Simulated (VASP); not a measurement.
# Sn: surface energy

Sn, slab, 12 atoms in the cell. PBE; PAW potentials Sn_d (PBE set).

Crystal: Sn, I4_1/amd; Vacuum (Å): 12; k-point spacing in the plane (1/Å): 0.25; Face: (1 0 0); Atomic planes: 6; Free planes on each face: all; Starting cell: bulk cell relaxed first with the same functional.

## Input

INCAR.step1:
```
PREC = Accurate
ENCUT = 240
EDIFF = 1E-6
ISMEAR = 1
SIGMA = 0.1
LREAL = F
LASPH = T
ALGO = Normal
NELM = 120
LWAVE = F
LCHARG = F
GGA = PE
KPAR = 4
```

INCAR.step3:
```
PREC = Accurate
ENCUT = 240
EDIFF = 1E-7
ISMEAR = 1
SIGMA = 0.1
LREAL = F
LASPH = T
ALGO = Normal
NELM = 120
LWAVE = F
LCHARG = F
GGA = PE
KPAR = 4
LVHAR = T
LVACPOTAV = T
LDIPOL = T
IDIPOL = 3
DIPOL = 0.5 0.5 0.5
AMIN = 0.01
IBRION = 2
NSW = 80
EDIFFG = -0.05
ISIF = 2
```

KPOINTS.step1:
```
Automatic mesh
0
Gamma
  5 8 18
  0 0 0
```

KPOINTS.step2:
```
Automatic mesh
0
Gamma
  5 8 1
  0 0 0
```

POSCAR.step1:
```
Sn
1.0
    5.9161287838      0.0000000000      0.0000000000
    0.0000000000      3.2174423806      0.0000000000
    2.9580643919      1.6087211903      2.9580643919
Sn
2
Direct
    0.0000000000      0.0000000000      0.0000000000
    0.5000000000      0.2500000000      0.0000000000
```

POSCAR.step2:
```
Sn
1.0
    5.9161287838      0.0000000000      0.0000000000
    0.0000000000      3.2174423806      0.0000000000
    0.0000000000      0.0000000000     26.7903219599
Sn
12
Direct
    0.2500000000      0.2500000000      0.2239614742
    0.7500000000      0.5000000000      0.2239614742
    0.7500000000      0.7500000000      0.3343768846
    0.2500000000      0.0000000000      0.3343768846
    0.2500000000      0.2500000000      0.4447922948
    0.7500000000      0.5000000000      0.4447922948
    0.7500000000      0.7500000000      0.5552077052
    0.2500000000      0.0000000000      0.5552077052
    0.2500000000      0.2500000000      0.6656231154
    0.7500000000      0.5000000000      0.6656231154
    0.7500000000      0.7500000000      0.7760385258
    0.2500000000      0.0000000000      0.7760385258
```

Commands (each step's output is kept before the next begins):
```
cat potpaw_PBE.64/Sn_d/POTCAR > POTCAR
cp INCAR.step1 INCAR
cp KPOINTS.step1 KPOINTS
cp POSCAR.step1 POSCAR
mpirun -np 4 vasp_std > vasp.out
rm WAVECAR CHG
cp KPOINTS.step2 KPOINTS
cp POSCAR.step2 POSCAR
mpirun -np 4 vasp_std > vasp.out
rm WAVECAR CHG
cp INCAR.step3 INCAR
mpirun -np 4 vasp_std > vasp.out
```

## Result

- Surface energy (J/m²): 0.34
- Surface energy, atoms not relaxed (J/m²): 0.37
- Work function, upper and lower face (eV): 4.08, 4.08

Work function: 4.08 eV on both faces.

Spacings from the top against the bulk: -1.4 %, +2.8 %, -1.1 %.

VASP 6.6.1 took 1276 s on 4 cores (Intel Xeon Platinum 8259CL @ 2.50GHz (Skylake/Cascade Lake)), a shared host.
